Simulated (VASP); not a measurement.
# W in VASP: single point with PBE+D3(BJ)

Aim: the single point of W with PBE+D3(BJ).

All numbers are computed with VASP 6.6.1; they aren't measurements. Logs are shortened: lines on timing, memory, paths and dates and some standing lists are left out, and cuts for length are marked.

### Step 1. Starting point

The cell holds a slab with vacuum, 4 atoms: a = 3.195 Å, b = 3.195 Å, c = 25.764 Å, α = 90.00°, β = 90.00°, γ = 90.00°.

The cell was built by a generator and needn't be a form met in nature.

### Step 2. Single point, PBE+D3(BJ)

The input, INCAR:

```
PREC     = Accurate       # precision mode
ENCUT    = 520            # plane-wave cutoff, eV
EDIFF    = 1E-6           # SCF threshold, eV
ISMEAR   = 1              # smearing method
SIGMA    = 0.1            # smearing width, eV
LREAL    = F              # projectors in reciprocal space
LASPH    = T              # aspherical terms in the spheres
NELM     = 100            # most SCF steps
ALGO     = Fast           # electronic algorithm
ISIF     = 2              # what is computed and relaxed
LWAVE    = F              # write WAVECAR
LCHARG   = F              # write CHGCAR
LDIPOL   = T            
IDIPOL   = 3            
DIPOL    = 0.5 0.5 0.669
GGA      = PE             # functional
IVDW     = 12             # dispersion correction
NBANDS   = 36             # bands
```

The input, KPOINTS:

```
Automatic mesh
0
Gamma
  10 10 1
```

The input, POSCAR:

```
W
1.0
    3.1951099056      0.0000000000      0.0000000000
    0.0000000000      3.1951099056      0.0000000000
    0.0000000000      0.0000000000     25.7643956670
W
4
Direct
    0.5000000000      0.5000000000      0.5822620374
    0.0000000000      0.0000000000      0.6356397098
    0.5000000000      0.5000000000      0.7029179103
    1.0000000000      0.0000000000      0.7542773812
```

Potentials or basis: VASP PAW PBE potentials, release 64 (W_sv).

Command:

```console
$ cat potpaw_PBE.64/W_sv/POTCAR > POTCAR
$ mpirun -np 1 vasp_std > vasp.out
```

OUTCAR:

```text
PREC = Accurate
   ENCUT = 520
   EDIFF = 1E-6
   ISMEAR = 1
   LREAL = F
   LASPH = T
   NELM = 100
   ISIF = 2
   GGA = PE
   IVDW = 12
 IVDW          = 12

 ion  position               nearest neighbor table
   1  0.500  0.500  0.582-   2 2.64   2 2.64   2 2.64   2 2.64   3 3.11
   2  0.000  0.000  0.636-   1 2.64   1 2.64   1 2.64   1 2.64   3 2.85   3 2.85   3 2.85   3 2.85
                             4 3.06
   3  0.500  0.500  0.703-   4 2.62   4 2.62   4 2.62   4 2.62   2 2.85   2 2.85   2 2.85   2 2.85
                             1 3.11
   4  0.000  0.000  0.754-   3 2.62   3 2.62   3 2.62   3 2.62   2 3.06

  LATTYP: Found a simple tetragonal cell.
 ALAT       =     3.1951099056
 C/A-ratio  =     8.0636962196

  Lattice vectors:

 A1 = (   3.1951099056,   0.0000000000,   0.0000000000)
 A2 = (   0.0000000000,   3.1951099056,   0.0000000000)
 A3 = (   0.0000000000,   0.0000000000,  25.7643956670)

Analysis of symmetry for initial positions (statically):
=====================================================================
 Subroutine PRICEL returns:
 Original cell was already a primitive cell.

 Routine SETGRP: Setting up the symmetry group for a
 simple tetragonal supercell.

 Subroutine GETGRP returns: Found  8 space group operations
 (whereof  8 operations were pure point group operations)
 out of a pool of 16 trial point group operations.

The static configuration has the point symmetry C_4v.

Analysis of symmetry for dynamics (positions and initial velocities):
=====================================================================
 Subroutine PRICEL returns:
 Original cell was already a primitive cell.

 Routine SETGRP: Setting up the symmetry group for a
 simple tetragonal supercell.

 Subroutine GETGRP returns: Found  8 space group operations
 (whereof  8 operations were pure point group operations)
 out of a pool of 16 trial point group operations.

The dynamic configuration has the point symmetry C_4v.

 Subroutine INISYM returns: Found  8 space group operations
 (whereof  8 operations are pure point group operations),
 and found     1 'primitive' translations

----------------------------------------------------------------------------------------

                                     Primitive cell

  volume of cell :     263.0217

  direct lattice vectors                    reciprocal lattice vectors
     3.195109906  0.000000000  0.000000000     0.312978279  0.000000000  0.000000000
     0.000000000  3.195109906  0.000000000     0.000000000  0.312978279  0.000000000
     0.000000000  0.000000000 25.764395667     0.000000000  0.000000000  0.038813253

  length of vectors
     3.195109906  3.195109906 25.764395667     0.312978279  0.312978279  0.038813253

  position of ions in fractional coordinates (direct lattice)
     0.500000000  0.500000000  0.582262037
     0.000000000  0.000000000  0.635639710
     0.500000000  0.500000000  0.702917910
     0.000000000  0.000000000  0.754277381

  ion indices of the primitive-cell ions
   primitive index   ion index
                 1           1
                 2           2
                 3           3
                 4           4

----------------------------------------------------------------------------------------

 KPOINTS: Automatic mesh

Automatic generation of k-mesh.
 Grid dimensions read from file:
 generate k-points for:   10   10    1

 Generating k-lattice:

  Cartesian coordinates                     Fractional coordinates (reciprocal lattice)
     0.031297828  0.000000000  0.000000000     0.100000000  0.000000000  0.000000000
     0.000000000  0.031297828  0.000000000     0.000000000  0.100000000  0.000000000
     0.000000000  0.000000000  0.038813253     0.000000000  0.000000000  1.000000000

  Length of vectors
     0.031297828  0.031297828  0.038813253

  Shift w.r.t. Gamma in fractional coordinates (k-lattice)
     0.000000000  0.000000000  0.000000000

 Subroutine IBZKPT returns following result:
 ===========================================

 Found     21 irreducible k-points:

 Following reciprocal coordinates:
            Coordinates               Weight
  0.000000  0.000000  0.000000      1.000000
  0.100000  0.000000  0.000000      4.000000
  0.200000  0.000000  0.000000      4.000000
  0.300000  0.000000  0.000000      4.000000
  0.400000  0.000000  0.000000      4.000000
  0.500000  0.000000  0.000000      2.000000
[... 13 lines left out ...]
  0.500000  0.400000  0.000000      4.000000
  0.500000  0.500000  0.000000      1.000000
   k-points           NKPTS =     21   k-points in BZ     NKDIM =     21   number of bands    NBANDS=     36
   number of dos      NEDOS =    301   number of ions     NIONS =      4
   total plane-waves  NPLWV = 110592
   dimension x,y,z NGX =    24 NGY =   24 NGZ =  192
   dimension x,y,z NGXF=    48 NGYF=   48 NGZF=  384
   ions per type =               4
   NGX,Y,Z   is equivalent  to a cutoff of  12.49, 12.49, 12.39 a.u.
   NGXF,Y,Z  is equivalent  to a cutoff of  24.98, 24.98, 24.78 a.u.
 SYSTEM =  unknown system
   PREC   = accura    normal or accurate (medium, high low for compatibility)
   ISTART =      0    job   : 0-new  1-cont  2-samecut
   ICHARG =      2    charge: 1-file 2-atom 10-const
   ISPIN  =      1    spin polarized calculation?
   LNONCOLLINEAR =      F non collinear calculations
   LSORBIT =      F    spin-orbit coupling
   LASPH  =      T    aspherical Exc in radial PAW
   ENCUT  =  520.0 eV  38.22 Ry    6.18 a.u.   5.94  5.94 47.90*2*pi/ulx,y,z
   NELM   =    100;   NELMIN=  2; NELMDL= -5     # of ELM steps
   EDIFF  = 0.1E-05   stopping-criterion for ELM
   LREAL  =      F    real-space projection
   EDIFFG = 0.1E-04   stopping-criterion for IOM
   NSW    =      0    number of steps for IOM
   IBRION =     -1    ionic relax: 0-MD 1-quasi-New 2-CG
   NFREE  =      0    steps in history (QN), initial steepest desc. (CG)
   ISIF   =      2    stress and relaxation
   ISYM   =      2    0-nonsym 1-usesym 2-fastsym
   POTIM  = 0.5000    time-step for ionic-motion
   TEBEG  =    0.0;   TEEND  =   0.0 temperature during run
   PSTRESS=    0.0 pullay stress
   NELECT =      56.0000    total number of electrons
   NUPDOWN=      -1.0000    fix difference up-down
   EMIN   =  10.00;   EMAX   =-10.00  energy-range for DOS
   EFERMI =   0.00;   METHOD = LEGACY
   ISMEAR =     1;   SIGMA  =   0.10  broadening in eV -4-tet -1-fermi 0-gaus
   EFERMI_NEDOS =   21; number of points for ismear=-14 and -15
   IALGO  =     68    algorithm
   IMIX   =      4    mixing-type and parameters
     AMIX     =   0.40;   BMIX     =  1.00
     AMIX_MAG =   1.60;   BMIX_MAG =  1.00
  volume/ion in A,a.u.               =      65.76       443.74
  Fermi-wavevector in a.u.,A,eV,Ry     =   0.977553  1.847307 13.001862  0.955610
  Thomas-Fermi vector in A             =   2.108259
   LORBIT       =      0    0 simple, 1 ext, 2 COOP (PROOUT), +10 PAW based schemes
   GGA     = PE    functional components
   LHFCALC =     F    Hartree Fock is set to
   AEXX    =    0.0000 exact exchange contribution
   IVDW    =    12    specifies the selected vdW correction
   LEPSILON=     F    determine dielectric tensor
   LRPA    =     F    only Hartree local field effects (RPA)
 non-spin polarized calculation
 RMM-DIIS sequential band-by-band and
 Methfessel and Paxton  Order N= 1 SIGMA  =   0.10
  energy-cutoff  :      520.00
  volume of cell :      263.02
 maximum number of plane-waves:      7144
 NGX is ok and might be reduce to    24
   NGX = 11   NGY = 11   NGZ = 95

 dipolmoment           0.000000      0.000000     -0.001847 electrons x Angstroem

 number of electron      55.9999989 magnetization

 dipolmoment           0.000000      0.000000      0.001605 electrons x Angstroem

 Free energy of the ion-electron system (eV)
  ---------------------------------------------------
  ext. energy  EPLUGINS =         0.00000000
  ---------------------------------------------------
  free energy    TOTEN  =       -46.77395276 eV

  energy without entropy =      -46.77443665  energy(sigma->0) =      -46.77411406

 E-fermi :  -0.3444     XC(G=0):  -4.2036

 val. band max:       -0.3485641060   @ k =   0.2000   0.1000   0.0000
 cond. band min:      -0.3184393757   @ k =   0.2000   0.2000   0.0000
 fundamental gap:      0.0301247302
 Fermi energy:        -0.3443758990

 k-point     1 :       0.0000    0.0000    0.0000
  band No.  band energies     occupation
      1     -74.1875      2.00000
      2     -74.1293      2.00000
      3     -73.9777      2.00000
      4     -73.9224      2.00000
      5     -38.6486      2.00000
      6     -38.6486      2.00000
[... 28 lines left out ...]
     35       2.1872      0.00000
     36       3.1066      0.00000

 k-point     2 :       0.1000    0.0000    0.0000
  band No.  band energies     occupation
      1     -74.1816      2.00000
      2     -74.1251      2.00000
      3     -73.9810      2.00000
      4     -73.9265      2.00000
      5     -38.7113      2.00000
      6     -38.6302      2.00000
[... 28 lines left out ...]
     35       2.0320      0.00000
     36       2.6087      0.00000

 k-point     3 :       0.2000    0.0000    0.0000
  band No.  band energies     occupation
      1     -74.1648      2.00000
      2     -74.1131      2.00000
      3     -73.9907      2.00000
      4     -73.9382      2.00000
      5     -38.8014      2.00000
      6     -38.7441      2.00000
[... 28 lines left out ...]
     35       2.4065      0.00000
     36       2.6473      0.00000
[... 625 lines left out ...]
 k-point    20 :       0.5000    0.4000    0.0000
  band No.  band energies     occupation
      1     -74.0883      2.00000
      2     -74.0682      2.00000
      3     -74.0276      2.00000
      4     -73.9752      2.00000
      5     -38.9781      2.00000
      6     -38.9744      2.00000
[... 28 lines left out ...]
     35       3.0921      0.00000
     36       3.1076      0.00000

 k-point    21 :       0.5000    0.5000    0.0000
  band No.  band energies     occupation
      1     -74.0875      2.00000
      2     -74.0674      2.00000
      3     -74.0268      2.00000
      4     -73.9744      2.00000
      5     -39.0032      2.00000
      6     -39.0032      2.00000
[... 28 lines left out ...]
     35       2.9581      0.00000
     36       2.9746      0.00000

------------------------ aborting loop because EDIFF is reached ----------------------------------------

 vacuum level on the upper side and lower side of the slab       (xc-potential included)         0.011        -0.017

 Edisp (eV)   -1.66051

 E8    (eV) :    -0.8926

  FORCE on cell =-STRESS in cart. coord.  units (eV):
  Direction    XX          YY          ZZ          XY          YZ          ZX
  --------------------------------------------------------------------------------------
  -------------------------------------------------------------------------------------
  Total      -4.09258    -4.09258    -0.86638     0.00000     0.00000     0.00000
  in kB     -24.92965   -24.92965    -5.27748     0.00000     0.00000     0.00000
  external pressure =      -18.38 kB  Pullay stress =        0.00 kB

 VOLUME and BASIS-vectors are now :
 -----------------------------------------------------------------------------
  energy-cutoff  :      520.00
  volume of cell :      263.02
      direct lattice vectors                 reciprocal lattice vectors
     3.195109906  0.000000000  0.000000000     0.312978279  0.000000000  0.000000000
     0.000000000  3.195109906  0.000000000     0.000000000  0.312978279  0.000000000
     0.000000000  0.000000000 25.764395667     0.000000000  0.000000000  0.038813253

 POSITION                                       TOTAL-FORCE (eV/Angst)
 -----------------------------------------------------------------------------------
      1.59755      1.59755     15.00163         0.000000      0.000000      0.535645
      0.00000      0.00000     16.37687        -0.000000      0.000000     -0.394370
      1.59755      1.59755     18.11026         0.000000     -0.000000     -0.263258
      0.00000      0.00000     19.43350         0.000000      0.000000      0.121983
 -----------------------------------------------------------------------------------
    total drift:                                0.000000      0.000000     -0.000564

  FREE ENERGIE OF THE ION-ELECTRON SYSTEM (eV)
  ---------------------------------------------------
  free  energy   TOTEN  =       -48.4344625841 eV

  energy  without entropy=      -48.4349464721  energy(sigma->0) =      -48.43462388

 vacuum level on the upper side and lower side of the slab         3.770         3.741
```

Run time: 2.5 min. Hardware: 1 thread of Intel Xeon 6975P-C (Granite Rapids), shared host; peak memory 0.4 GiB.

What came out:

```
Free energy                : -48.4345 eV
Largest force              : 0.536 eV/Å
Band gap on the k mesh     : none (metal or under the smearing width)
Dispersion energy per atom : -0.415 eV
```

Forces in eV/Å, atoms in the order of the input:
```
W    0.000  0.000  0.536
W    0.000  0.000 -0.394
W    0.000  0.000 -0.263
W    0.000  0.000  0.122
```

Spin-orbit coupling is left out, which matters for the levels of W.
